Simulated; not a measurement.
All numbers below come from DFT PBE, scalar-relativistic, plane waves, PAW. Cutoff 420 eV, Γ-centred meshes of about 0.25 Å⁻¹ or finer for metals and 0.3 Å⁻¹ for insulators (2π included), Gaussian smearing. No spin polarisation.

Relaxed structures of Lu₃HgH₄, with energies over the first row. Coordination counts H atoms around Hg and Lu (those within 1.25 times the shortest such distance or 1.15 times the sum of covalent radii; the shortest distance is added where it is long for a bond; a slash parts the counts of unlike sites).

```tsv
#	form	sites	V (Å³/atom)	coordination	ΔE (meV/atom)
1	R3m	Lu 9b; Hg 3a; H 9b, 3a	15.7	Lu 4, Hg 4 from 2.9 Å	0
2	P-43m	Lu 3c; Hg 1a; H 4e	15.4	Lu 4, Hg 4 from 2.8 Å	42
```

A further structure, relaxed alike:

Space group P4/mmm (No. 123). a = 3.598 Å, b = 3.598 Å, c = 8.561 Å, α = 90.00°, β = 90.00°, γ = 90.00°
```tsv
atom	site	symmetry	x	y	z
Lu	2h	4mm	0.5000	0.5000	0.7137
Lu	1a	4/mmm	0.0000	0.0000	0.0000
Hg	1b	4/mmm	0.0000	0.0000	0.5000
H	4i	2mm.	0.5000	0.0000	0.8562
```

**Question.** Place it among the others.

**Answer.** It is the lowest, 253 meV/atom below row 1, with space group P4/mmm (No. 123) and 13.9 Å³/atom. Counting H atoms around Hg and Lu, this cell has Lu 4/8, Hg 8 from 3.5 Å and row 1 has Lu 4, Hg 4 from 2.9 Å. Lu on a site of symmetry 4mm has 4 H at 2.17 Å and 4 Hg at 3.13 Å; Lu on a site of symmetry 4/mmm is surrounded by 8 H at 2.18 Å; Hg is surrounded by 8 Lu at 3.13 Å, 8 H at 3.54 Å and 4 Hg at 3.60 Å; H has 4 Lu at 2.17–2.18 Å, 5 H at 2.46–2.54 Å, 8 H at 3.54–3.60 Å and 2 Hg at 3.54 Å.

These runs have no spin–orbit coupling, which can matter for Hg. With hydrogen, zero-point motion can shift such differences by 10 meV/atom or more. With atoms moved at random, the further cell came back. Row 1 and row 2 had no clear such test and can be saddle points. Some structure types and database cells were kept out of the candidates from the start, so a known form may be missing.

Wall-clock times, where recorded: PBE cell relaxation (3 runs, 8 atoms), 39 s to 1.7 min each on one thread; PBE phonon run, 8.6 min on 3 threads. They ran on Intel Xeon 6975P-C (Granite Rapids). Launch command of the longest: `dft run input.yaml --threads 3 --pin off --max-ram 7680MiB --backend cpu --events-out ev --progress --plain --runs-dir out`. This isn't a like-for-like benchmark. The hosts were shared with other jobs. The program was a development build.
